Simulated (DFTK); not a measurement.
# NbW (Fm-3m) in DFTK: equation of state

Aim: energy against volume of NbW in PBE, for its equilibrium volume and stiffness.

All numbers are computed with DFTK 0.8.2; they aren't measurements. Logs are shortened: lines on timing, memory, paths and dates and some standing lists are left out, and cuts for length are marked.

## Step 1: The crystal as given

It takes space group Fm-3m (No. 225, cubic). Conventional cell: a = 5.359 Å, b = 5.359 Å, c = 5.359 Å, α = 90.00°, β = 90.00°, γ = 90.00°. Nb (site symmetry m-3m) is surrounded by 6 W at 2.68 Å. Around W (site symmetry m-3m) lie 6 Nb at 2.68 Å.

The cell was built by a generator and needn't be a form met in nature.

## Step 2: Equation of state, PBE

File run.jl:

```julia
using DFTK
using PseudoPotentialData
using Unitful, UnitfulAtomic
using LinearAlgebra, Printf
include("save.jl")
disable_threading()

# lattice vectors are the columns
lattice = austrip(1u"Å") * [           0.0        2.67934        2.67934;
                  2.67934            0.0        2.67934;
                  2.67934        2.67934            0.0]
symbols   = [:Nb, :W]
positions = [[0.0, 0.0, 0.0],
             [0.5, 0.5, 0.5]]
pseudopotentials = PseudoFamily("dojo.nc.sr.pbe.v0_4_1.standard.upf")
elements = Dict(s => ElementPsp(s, pseudopotentials) for s in unique(symbols))
atoms    = [elements[s] for s in symbols]

build_model(lattice, positions; symmetries=true) =
    model_DFT(lattice, atoms, positions;
              functionals=PBE(),
              temperature=austrip(0.05u"eV"),
              smearing=Smearing.FermiDirac(),
              symmetries)
Ecut  = 41.0  # hartree
kgrid = [9, 9, 9]
tol   = 1e-6
to_GPa = ustrip(uconvert(u"GPa", 1u"hartree/bohr^3"))

results["points"] = []
for scale in [0.94, 0.96, 0.98, 1.0, 1.02, 1.04, 1.06]
    println("\n=== scale = ", scale)
    model = build_model(cbrt(scale) * lattice, positions)
    basis = PlaneWaveBasis(model; Ecut, kgrid)
    t0 = time()
    scfres = self_consistent_field(basis;
                                   tol,
                                   nbandsalg=AdaptiveBands(model; n_bands_converge=18))
    seconds = time() - t0
    @printf "SCF: %d iterations, %.1f s\n" scfres.n_iter seconds
    forces = compute_forces_cart(scfres)
    stress = compute_stresses_cart(scfres)
    @printf "V = %.5f Å^3  F = %.8f Ha  max force = %.5f eV/Å  p = %.4f GPa\n" ustrip(auconvert(u"Å^3", model.unit_cell_volume)) scfres.energies.total ustrip(auconvert(u"eV/Å", maximum(norm, forces))) (-tr(stress) / 3 * to_GPa)
    push!(results["points"], save_scf!(scfres; forces, stress, d=Dict{String,Any}("seconds" => seconds, "n_matvec" => get(scfres, :n_matvec, 0))))
end

# third-order Birch-Murnaghan fit in x = V^(-2/3)
V = [0.94, 0.96, 0.98, 1.0, 1.02, 1.04, 1.06] * abs(det(lattice))
E = [p["total"] for p in results["points"]]
x = V .^ (-2 / 3)
c = [x .^ 0 x x .^ 2 x .^ 3] \ E
Δ = c[3]^2 - 3c[2] * c[4]
if Δ > 0
    x0 = (-c[3] + sqrt(Δ)) / 3c[4]
    B0 = 4 / 9 * x0^(7 / 2) * (2c[3] + 6c[4] * x0)
    @printf "V0 = %.4f Å^3  B0 = %.2f GPa\n" ustrip(auconvert(u"Å^3", x0^(-3 / 2))) B0 * to_GPa
end
```

Potentials or basis: dojo.nc.sr.pbe.v0_4_1.standard.upf (PBE).

The run is started by

```sh
$ julia --threads=1 run.jl  # save.jl only writes the numbers to a file and isn't shown; printed stress counts tension as positive; times include loading and compiling
```

The log of the run:

```text
=== scale = 0.94
n     Energy            log10(ΔE)   log10(Δρ)   Diag   Δtime
---   ---------------   ---------   ---------   ----   ------
  1   -137.9730342290                   -0.69    6.7    11.8s
  2   -138.0418823938       -1.16       -1.07    2.3    6.22s
  3   -138.0487038115       -2.17       -1.67    3.4    7.38s
  4   -138.0492897912       -3.23       -2.27    1.5    5.41s
  5   -138.0493289204       -4.41       -2.82    2.8    7.38s
  6   -138.0493309908       -5.68       -3.74    2.2    6.02s
  7   -138.0493310403       -7.30       -4.12    3.7    7.43s
  8   -138.0493310437       -8.48       -4.82    2.1    5.56s
  9   -138.0493310441       -9.41       -5.35    3.1    7.16s
 10   -138.0493310441      -10.81       -5.83    2.3    6.25s
[... 57 further cycles ...]
  2   -138.0397745579       -1.05       -1.02    2.5    6.58s
  3   -138.0488965541       -2.04       -1.57    3.5    8.52s
  4   -138.0498641657       -3.01       -2.17    1.8    6.82s
  5   -138.0499140682       -4.30       -2.65    2.6    7.03s
  6   -138.0499170103       -5.53       -3.63    2.3    6.84s
  7   -138.0499171302       -6.92       -3.91    3.9    8.94s
  8   -138.0499171368       -8.18       -4.48    1.9    6.11s
  9   -138.0499171391       -8.63       -5.07    2.9    7.15s
 10   -138.0499171392      -10.17       -5.65    2.9    8.17s
 11   -138.0499171392      -11.10       -6.36    3.1    7.72s
SCF: 11 iterations, 86.3 s
V = 40.77738 Å^3  F = -138.04991714 Ha  max force = 0.00000 eV/Å  p = -8.8173 GPa
V0 = 38.4747 Å^3  B0 = 170.37 GPa
```

It took 19 min on 1 thread of Intel Xeon Platinum 8488C (Sapphire Rapids), shared host; peak memory 1.9 GiB.

What came out:

| Item | Value |
| --- | --- |
| Equilibrium volume | 19.24 Å³/atom |
| Bulk modulus | 170 GPa |
| Pressure derivative of the bulk modulus | 4.1 |

Energy against volume, from the lowest point:
| volume (Å³/atom) | energy (meV/atom) |
| --- | --- |
| 18.081 | 41.13 |
| 18.465 | 17.67 |
| 18.850 | 4.30 |
| 19.235 | 0.00 |
| 19.619 | 3.90 |
| 20.004 | 15.19 |
| 20.389 | 33.16 |

The run has no spin-orbit coupling, so splittings on W are missing.

## Step 3: Single point, PBE, 18.08 Å³/atom (volume scaled by 0.94)

run.jl is that of step 2.

Potentials or basis: dojo.nc.sr.pbe.v0_4_1.standard.upf (PBE).

The run is started by

```sh
$ julia --threads=1 run.jl  # one pass of the loop, scale = 0.94; save.jl only writes the numbers to a file and isn't shown; printed stress counts tension as positive; times include loading and compiling
```

It took 79 s on 1 thread of Intel Xeon Platinum 8488C (Sapphire Rapids), shared host.

The run converged. Its results:

* Free energy: -3756.5137 eV
* Pressure: 12.0 GPa
* Band gap on the k mesh: none (metal or under the smearing width)

## Step 4: Single point, PBE, 18.47 Å³/atom (volume scaled by 0.96)

run.jl is that of step 3.

The run is started by

```sh
$ julia --threads=1 run.jl  # one pass of the loop, scale = 0.96; save.jl only writes the numbers to a file and isn't shown; printed stress counts tension as positive; times include loading and compiling
```

Run time: 83 s. Hardware: 1 thread of Intel Xeon Platinum 8488C (Sapphire Rapids), shared host.

It converged, with:

| Quantity | Value |
| --- | --- |
| Free energy | -3756.5606 eV |
| Pressure | 7.6 GPa |
| Band gap on the k mesh | none (metal or under the smearing width) |

## Step 5: Single point, PBE, 18.85 Å³/atom (volume scaled by 0.98)

run.jl is that of step 4.

The run is started by

```sh
$ julia --threads=1 run.jl  # one pass of the loop, scale = 0.98; save.jl only writes the numbers to a file and isn't shown; printed stress counts tension as positive; times include loading and compiling
```

Wall time 89 s (1 thread of Intel Xeon Platinum 8488C (Sapphire Rapids), shared host).

Results (log left out):

* Free energy: -3756.5873 eV
* Pressure: 3.6 GPa
* Band gap on the k mesh: none (metal or under the smearing width)

## Step 6: Single point, PBE, 19.23 Å³/atom

run.jl is that of step 5.

Potentials or basis: dojo.nc.sr.pbe.v0_4_1.standard.upf (PBE).

The run is started by

```sh
$ julia --threads=1 run.jl  # one pass of the loop, scale = 1.0; save.jl only writes the numbers to a file and isn't shown; printed stress counts tension as positive; times include loading and compiling
```

Wall time 83 s (1 thread of Intel Xeon Platinum 8488C (Sapphire Rapids), shared host).

It converged, with:

| Property | Result |
| --- | --- |
| Free energy | -3756.5959 eV |
| Pressure | 0.0 GPa |
| Band gap on the k mesh | none (metal or under the smearing width) |

## Step 7: Single point, PBE, 19.62 Å³/atom (volume scaled by 1.02)

run.jl is that of step 6.

The run is started by

```sh
$ julia --threads=1 run.jl  # one pass of the loop, scale = 1.02; save.jl only writes the numbers to a file and isn't shown; printed stress counts tension as positive; times include loading and compiling
```

Wall time 84 s (1 thread of Intel Xeon Platinum 8488C (Sapphire Rapids), shared host).

It converged, with:

```yaml
Free_energy: -3756.5881 eV
Pressure: -3.3 GPa
Band_gap_on_the_k_mesh: none (metal or under the smearing width)
```

## Step 8: Single point, PBE, 20.00 Å³/atom (volume scaled by 1.04)

run.jl is that of step 7.

Potentials or basis: dojo.nc.sr.pbe.v0_4_1.standard.upf (PBE).

The run is started by

```sh
$ julia --threads=1 run.jl  # one pass of the loop, scale = 1.04; save.jl only writes the numbers to a file and isn't shown; printed stress counts tension as positive; times include loading and compiling
```

It took 85 s on 1 thread of Intel Xeon Platinum 8488C (Sapphire Rapids), shared host.

What came out:

```yaml
Free_energy: -3756.5656 eV
Pressure: -6.2 GPa
Band_gap_on_the_k_mesh: none (metal or under the smearing width)
```

## Step 9: Single point, PBE, 20.39 Å³/atom (volume scaled by 1.06)

run.jl is that of step 8.

Potentials or basis: dojo.nc.sr.pbe.v0_4_1.standard.upf (PBE).

The run is started by

```sh
$ julia --threads=1 run.jl  # one pass of the loop, scale = 1.06; save.jl only writes the numbers to a file and isn't shown; printed stress counts tension as positive; times include loading and compiling
```

Wall time 86 s (1 thread of Intel Xeon Platinum 8488C (Sapphire Rapids), shared host).

Results (log left out):

* Free energy: -3756.5296 eV
* Pressure: -8.8 GPa
* Band gap on the k mesh: none (metal or under the smearing width)
